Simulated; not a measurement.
Input

```yaml
crystal:
  lattice:
    - [-1.956879685, 1.6378080579, 1.3135457298]
    - [1.6378080579, -1.956879685, 1.3135457298]
    - [3.3181071592, 3.3181071592, -1.8979259992]
  atoms:
    - { symbol: Zn, position: [0.9505988317, 0.0494011683, 1.0] }
    - { symbol: Zn, position: [0.7994011683, 0.2005988317, 0.5] }
hamiltonian:
  xc: lda
  pseudopotentials:
    kind: paw
    paw:
      Zn: "pseudopotentials/Zn.paw"
basis:
  ecutwfc: 420
  fft_grid_basis: typed
kpoints:
  mp_grid: { grid: [17, 17, 9], shift: [0, 0, 0] }
magnetization:
  spin_polarized: false
scf:
  occupations: { method: fermi_dirac, width: 0.1 }
  lower_state_search: "off"
output:
  stress: true
```

and its output:

```
Warning: the record states the generating functional pbe (its physics header spells it `PBE`), which answers neither for hamiltonian.xc's functional nor for the lda family's — results may be inconsistent (PPs are generated against a specific XC)
Engine: dft, x86_64-unknown-linux-gnu
Pseudopotentials: kind: paw
Pseudopotential: Zn, paw, valence charge 12, recommended cutoff 420 eV (normal) 
Functional definition: SPW92
  exchange = slater_x
  correlation = pw_c
Crystal: 2 atoms, lattice volume = 29.158 Å³
Basis set: ecut = 420 eV, 567 PW (Γ)
Bands: 16, of which v1, the nominal top of the filled ones, is band 12 counted from 1 (11 counted from 0)
Symmetry: 4 space group operations
Space group: C2/c (ITA 15), of the structure as read, at distance tolerance 3.1e-5 Å
k-points: 693 of 2601
Non-local potential: Zn, projectors of the file, l = 0: 2, l = 1: 2, l = 2: 3, l = 3: 1
PAW form: soft (Blöchl's): semilocal exchange-correlation on the pseudo side does not see the compensation charge
PAW frozen core: Zn, regenerated for the run's functional, and the local potential with it (the file was generated under x = pbe(κ = 0.804, μ = 0.2195149727645171), c = pbe(β = 0.06672455060314922))
PAW one-centre angular grid: Zn, 590 points (default); XC on 64 Gauss nodes
Initial density: superposition of atomic densities (neutral atoms: chi_scale 0, normalization atom), corrected by the library's trained network
Initial wavefunctions: pseudopotential atomic-orbital guess
Functional: x = slater, c = lda
SCF iter   1: F=—  HF=-6492.439760 eV  |F-HF|=—  |Δ(HF+E_count)|=         —  Δρ=6.15e-3  dr2=3.95e-3  ethr=1.77e-3  ⟨swp⟩=5.1  Hψ=53914  notcnv=0
SCF iter   2: F=—  HF=-6492.439451 eV  |F-HF|=—  |Δ(HF+E_count)|=   3.09e-4  Δρ=1.99e-3  dr2=7.70e-4  ethr=1.64e-5  ⟨swp⟩=2.1  Hψ=23934  notcnv=0
SCF iter   3: F=—  HF=-6492.439283 eV  |F-HF|=—  |Δ(HF+E_count)|=   1.67e-4  Δρ=1.72e-3  dr2=3.09e-4  ethr=3.21e-6  ⟨swp⟩=2.0  Hψ=18541  notcnv=0
SCF iter   4: F=—  HF=-6492.439240 eV  |F-HF|=—  |Δ(HF+E_count)|=   4.30e-5  Δρ=5.31e-5  dr2=2.77e-7  ethr=1.29e-6  ⟨swp⟩=2.3  Hψ=18837  notcnv=0
SCF iter   5: F=—  HF=-6492.439240 eV  |F-HF|=—  |Δ(HF+E_count)|=   1.25e-7  Δρ=2.75e-5  dr2=9.64e-8  ethr=1.16e-9  ⟨swp⟩=2.0  Hψ=19557  notcnv=0
SCF iter   6: F=-6492.439241 eV  HF=-6492.439241 eV  |F-HF|=3.42e-9  |Δ(HF+E_count)|=   1.75e-7  Δρ=4.41e-6  dr2=6.13e-9  ethr=4.01e-10  ⟨swp⟩=4.9  Hψ=44915  notcnv=0
SCF 1 converged in 6 iterations: F = -6492.439241 eV  dr2 = 6.13e-9
SCF converged after 6 iterations
Free energy (F): -6492.439241 eV
Harris-Foulkes:  -6492.439241 eV  (|F-HF|=3.42e-9)
Internal energy: -6492.423727 eV  (E = F + TS)
E sigma→0 (E₀):  -6492.431484 eV
Entropy (-TS):   -0.015513 eV (-7.757 meV/atom)
Fermi energy:    11.333108 eV
--- Per-component energies (eV) ---
  E_band       = 99.695841
  E_kinetic    = 263.639402
  E_local      = -3023.258729  (includes V_loc(G=0)·N_el)
  E_nonlocal   = 1226.543048
  E_hartree    = 1263.704781
  E_xc         = -272.500784
  E_vxc        = -108.809152  (∫ρ·V_xc dr)
  E_paw        = -3506.332445  (= ΣΔE_a)
  E_vpaw       = -785.825285  (= ΣTr[D̂ρ^β])
  E_aug_tail   = -0.000745  (compensation charges beyond the density's cutoff)
  E_ewald      = -2447.332538
  E_core_change = 3.114283  (= ΣΔE_core)
  E_smearing   = -0.015513  (= −TS)
  E_closure    = 0.000000  (closes the sum)
  Σ components = -6492.439241   (vs F -6492.439241, Δ=0.00e0)
--- Stress (GPa, compression-positive) ---
       -6.572174      -0.288816       0.000425
       -0.288816      -6.572174       0.000425
        0.000425       0.000425      -6.410235
  P = ⅓ Tr σ = -6.5182 GPa (-65.182 kbar)
```

The run behind this (2 atoms in its input) took 6.5 s on 2 threads of Intel Xeon Platinum 8375C (Ice Lake). The host was shared with other jobs. The program was a development build.
